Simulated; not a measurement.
# Structure relaxation of HfOs

All numbers below come from DFT PBE, scalar-relativistic, plane waves, PAW. Cutoff 420 eV, Γ-centred k mesh, Gaussian smearing, no spin polarisation in the final step.

The start puts HfOs on the NaTl (B32) structure type (Fd-3m, No. 227), with Hf in place of Na, Os in place of Tl, at a guessed volume.

```
CELL_PARAMETERS angstrom
0.00000 3.27936 3.27936
3.27936 0.00000 3.27936
3.27936 3.27936 0.00000
ATOMIC_POSITIONS crystal
Hf 0.50000 0.50000 0.50000
Hf 0.75000 0.75000 0.75000
Os 0.00000 0.00000 0.00000
Os 0.25000 0.25000 0.25000
```

Steps on the 4×4×4 mesh (4 atoms). 5 of 5 steps are shown, and the free energy counts from the last. Trial steps that were taken back and renewals of the plane-wave basis can be among the rows.

```csv
step,ΔF (meV/atom),V (Å³/atom),P (GPa)
1,11.3,17.63,-6.35
2,137.3,15.37,28.50
3,0.2,17.17,-1.14
4,-0.2,17.08,0.07
5,0.0,17.08,0.07
```

A final relaxation ran on a 12×12×12 mesh. The relaxed crystal, Fd-3m (No. 227):

Space group Fd-3m:1 (No. 227). a = 6.486 Å, b = 6.486 Å, c = 6.486 Å, α = 90.00°, β = 90.00°, γ = 90.00°
| atom | site | symmetry | x | y | z |
| --- | --- | --- | --- | --- | --- |
| Hf | 8a | -43m | 0.5000 | 0.0000 | 0.5000 |
| Os | 8b | -43m | 0.0000 | 0.0000 | 0.5000 |

```
Volume per atom          : 17.05 Å³
Density                  : 17.95 g/cm³
Energy over the elements : -0.05 eV/atom
Gap on the 12×12×12 mesh : 0 eV (a metal)
```

The zero of energy is the elements' standard structures at the same level; no fitted shifts are applied.

The final run used a 12×12×12 mesh on its 4-atom cell and 0.10 eV smearing. The k mesh leaves about 4 meV/atom of noise in metals. Spin–orbit coupling is left out.

A structure relaxed within its symmetry needn't be a true minimum.

Cost: 3 runs of about 1.2 core-minutes in all, on Intel Xeon Platinum 8375C (Ice Lake) (shared hosts).